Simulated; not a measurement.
input.yaml

```yaml
crystal:
  lattice:
    - [-1.7683299397, 1.7683299397, 1.7683299397]
    - [1.7683299397, -1.7683299397, 1.7683299397]
    - [1.7683299397, 1.7683299397, -1.7683299397]
  atoms:
    - { symbol: Cd, position: [0.0, 0.0, 0.0] }
hamiltonian:
  xc: r2scan
  pseudopotentials:
    kind: paw
    paw:
      Cd: "pseudopotentials/Cd.paw"
basis:
  ecutwfc: 500
  fft_grid_basis: typed
kpoints:
  mp_grid: { grid: [20, 20, 20], shift: [0, 0, 0] }
magnetization:
  spin_polarized: false
scf:
  occupations: { method: fermi_dirac, width: 0.1 }
output:
  write_density: true
  write_potential: true
  elf: true
  volumetric_format: npy
```

Output

```
Engine: dft, x86_64-unknown-linux-gnu
Pseudopotentials: kind: paw
Pseudopotential: Cd, paw, valence charge 20, recommended cutoff 500 eV (meta_gga) 
Functional definition: r2SCAN
  parameter k0 = 0.174
  parameter k1 = 0.065
  parameter a1 = 4.9479
  exchange = r2scan_x(k0 = k0, k1 = k1, a1 = a1)
  correlation = r2scan_c
Crystal: 1 atoms, lattice volume = 22.118 Å³
Basis set: ecut = 500 eV, 555 PW (Γ), exchange–correlation on 96×96×96 points (64 copies of the dense FFT grid, shifted against one another)
Bands: 14, of which v1, the nominal top of the filled ones, is band 10 counted from 1 (9 counted from 0)
Symmetry: 48 space group operations
Space group: Im-3m (ITA 229), of the structure as read, at distance tolerance 2.8e-5 Å
k-points: 256 of 8000
Non-local potential: Cd, projectors of the file, l = 0: 3, l = 1: 2, l = 2: 2, l = 3: 1
PAW form: soft (Blöchl's): semilocal exchange-correlation on the pseudo side does not see the compensation charge
PAW frozen core: Cd, regenerated for the run's functional (the file was generated under x = pbe(κ = 0.804, μ = 0.2195149727645171), c = pbe(β = 0.06672455060314922))
PAW one-centre angular grid: Cd, 590 points (default); XC on 160 Gauss nodes
Initial density: superposition of atomic densities (neutral atoms: chi_scale 0, normalization atom), corrected by the library's trained network
Initial wavefunctions: pseudopotential atomic-orbital guess
Functional: x = r2scan, c = r2scan; τ floored in thin density (d = 2e-4 eV/Å³)
SCF iter   1: F=—  HF=-8268.099118 eV  |F-HF|=—  |Δ(HF+E_count)|=         —  Δρ=6.28e-3  dr2=5.03e-3  dr2_τ=5.52e-3  ethr=1.77e-3  ⟨swp⟩=5.0  Hψ=18064  notcnv=0
SCF iter   2: F=—  HF=-8268.099769 eV  |F-HF|=—  |Δ(HF+E_count)|=   6.51e-4  Δρ=3.68e-3  dr2=1.61e-3  dr2_τ=2.56e-4  ethr=2.52e-5  ⟨swp⟩=1.8  Hψ=5929  notcnv=0
SCF iter   3: F=—  HF=-8268.099568 eV  |F-HF|=—  |Δ(HF+E_count)|=   2.01e-4  Δρ=4.18e-4  dr2=1.78e-5  dr2_τ=1.28e-6  ethr=8.04e-6  ⟨swp⟩=2.7  Hψ=5734  notcnv=0
SCF iter   4: F=—  HF=-8268.099592 eV  |F-HF|=—  |Δ(HF+E_count)|=   2.37e-5  Δρ=8.03e-5  dr2=7.94e-7  dr2_τ=1.60e-7  ethr=8.88e-8  ⟨swp⟩=2.1  Hψ=5526  notcnv=0
iter 5 did not close the SCF: its close was put off for the readings that it lacked (scf_convergence_deferred on its scf_iter line)
SCF iter   5: F=-8268.099593 eV  HF=-8268.099593 eV  |F-HF|=1.14e-7  |Δ(HF+E_count)|=   1.06e-6  Δρ=1.78e-5  dr2=3.16e-8  dr2_τ=4.85e-9  ethr=3.97e-9  ⟨swp⟩=2.2  Hψ=5210  notcnv=0
SCF iter   6: F=-8268.099593 eV  HF=-8268.099593 eV  |F-HF|=2.99e-9  |Δ(HF+E_count)|=   1.37e-7  Δρ=4.90e-6  dr2=3.48e-9  dr2_τ=3.10e-10  ethr=1.58e-10  ⟨swp⟩=1.1  Hψ=11036  notcnv=0
SCF 1 converged in 6 iterations: F = -8268.099593 eV  dr2 = 3.48e-9
SCF converged after 6 iterations
Free energy (F): -8268.099593 eV
Harris-Foulkes:  -8268.099593 eV  (|F-HF|=2.99e-9)
Internal energy: -8268.087843 eV  (E = F + TS)
E sigma→0 (E₀):  -8268.093718 eV
Entropy (-TS):   -0.011750 eV (-11.750 meV/atom)
Fermi energy:    14.288903 eV
--- Per-component energies (eV) ---
  E_band       = -426.060260
  E_kinetic    = 505.503943
  E_local      = -2961.969205  (includes V_loc(G=0)·N_el)
  E_nonlocal   = 32.901697
  E_hartree    = 1392.869503
  E_xc         = -168.738421
  E_vxc        = -246.874782  (∫ρ·V_xc dr)
  E_paw        = -4104.635060  (= ΣΔE_a)
  E_vpaw       = -558.981026  (= ΣTr[D̂ρ^β])
  E_aug_tail   = 0.000006  (compensation charges beyond the density's cutoff)
  E_vtau       = 17.624046  (kinetic-family band-sum trace: ∫τ·v_τ [+ j·A + Jᵃ·Aᵃ] dr)
  E_ewald      = -2963.455536
  E_core_change = -0.564771  (= ΣΔE_core)
  E_smearing   = -0.011750  (= −TS)
  E_closure    = 0.000000  (closes the sum)
  Σ components = -8268.099593   (vs F -8268.099593, Δ=0.00e0)
--- Band table (eV; the first three rows and the last of 256) ---
  k-point 0: bands = ["-91.8123", "-51.9289", "-51.9289", "-51.9289", "4.4862", "4.4862", "4.4862", "5.1217", "5.1326", "5.1326", "29.5648", "29.5648", "29.5648", "31.2256"]
  k-point 1: bands = ["-91.8122", "-51.9298", "-51.9292", "-51.9288", "4.4779", "4.4891", "4.5100", "5.1217", "5.1329", "5.1945", "29.0490", "29.4661", "29.5088", "30.6017"]
  k-point 2: bands = ["-91.8120", "-51.9324", "-51.9302", "-51.9288", "4.4538", "4.4895", "4.5798", "5.0945", "5.1338", "5.4173", "27.4615", "28.9463", "29.3619", "29.7515"]
  k-point 255: bands = ["-91.8068", "-51.9583", "-51.9583", "-51.9583", "3.9827", "3.9827", "5.4619", "5.4619", "5.4619", "17.8087", "17.8087", "17.8087", "20.4242", "22.4563"]
```

Command:

```sh
dft run input.yaml --threads 1 --pin off --max-ram 3584MiB --backend cpu --events-out ev --progress --plain --runs-dir out
```

On 1 thread of Intel(R) Xeon(R) Platinum 8259CL CPU @ 2.50GHz (Skylake/Cascade Lake) (shared host) this took about 15 s of wall time and 15 s of CPU time.
